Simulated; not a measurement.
All numbers below come from DFT PBE, scalar-relativistic, plane waves, PAW. All cells share a 420 eV cutoff and Γ-centred k meshes spaced at most about 0.3 Å⁻¹ (about 0.25 or finer for metals, 2π included). No spin polarisation in the final relaxations.

These are static total energies at zero pressure.

Two forms of Nb₂B₃ were relaxed alike.

1.

Space group P-6m2 (No. 187). a = 3.750 Å, b = 3.750 Å, c = 4.688 Å, α = 90.00°, β = 90.00°, γ = 120.00°
```tsv
atom	site	symmetry	x	y	z
Nb	1f	-6m2	0.6667	0.3333	0.5000
Nb	1c	-6m2	0.3333	0.6667	0.0000
B	2g	3m.	0.0000	0.0000	0.6868
B	1e	-6m2	0.6667	0.3333	0.0000
```

2.

Space group P4mm (No. 99). a = 3.686 Å, b = 3.686 Å, c = 4.638 Å, α = 90.00°, β = 90.00°, γ = 90.00°
```json
{"atom": "Nb", "site": "2c", "symmetry": "2mm.", "x": "0.5000", "y": "0.0000", "z": "0.3985"}
{"atom": "B", "site": "2c", "symmetry": "2mm.", "x": "0.5000", "y": "0.0000", "z": "0.8946"}
{"atom": "B", "site": "1a", "symmetry": "4mm", "x": "0.0000", "y": "0.0000", "z": "0.0208"}
```

**Question.** Which would you expect to be lower, and how large is the difference?

**Answer.** Cell 1 is lower, by 0.85 eV/atom. Cell 1 has space group P-6m2 (No. 187), 11.4 Å³/atom and no gap on its mesh; cell 2 has space group P4mm (No. 99), 12.6 Å³/atom and no gap. Counting B atoms around Nb (those within 1.25 times the shortest such distance or 1.15 times the sum of covalent radii; a plus sign parts nearer from farther groups; a slash parts the counts of unlike sites), cell 1 has Nb 8/3+6 and cell 2 has Nb 4. Cell 1 holds B–B pairs (shortest 1.75 Å); cell 2 holds B–B nets (shortest 1.93 Å). The denser one is the lower, and pressure would at first widen the difference. Even the lower one lies +0.14 eV/atom against the reference forms of the elements (uncorrected), so neither is stable at this level. In cell 1, Nb on its first site has 8 B at 2.34 Å; Nb on its second site has 3 B at 2.17 Å and 6 B at 2.62 Å; B on a site of symmetry 3m is surrounded by 1 B at 1.75 Å, 3 Nb at 2.34 Å, 3 B at 2.62 Å and 3 Nb at 2.62 Å; 1 more site not described. In cell 2, Nb has 2 B at 2.30–2.34 Å, 2 B at 2.54 Å and 4 Nb at 2.61 Å; around B on a site of symmetry 2mm lie 2 B at 1.93 Å and 2 Nb at 2.30–2.34 Å; B on a site of symmetry 4mm is surrounded by 4 B at 1.93 Å and 4 Nb at 2.54 Å. Both come from invented guesses. A third cell relaxed alike, in Amm2, lies 297 meV/atom below the lower of the two; the P-6m2 cell fell into it when its atoms were moved at random.

Cells relaxed within their symmetry can be saddle points.

Time and hardware: 3 of the runs behind this (PBE cell relaxation; inputs of 5 atoms) needed 43 s to 4.2 min of wall time each, on one thread of AMD EPYC 7R43 (Zen 3). Launch command: `dft run input.yaml --threads 1 --pin off --max-ram 2560MiB --backend cpu --events-out ev --progress --plain --runs-dir out`. The hosts were shared, so the times are rough. The program was a development build.
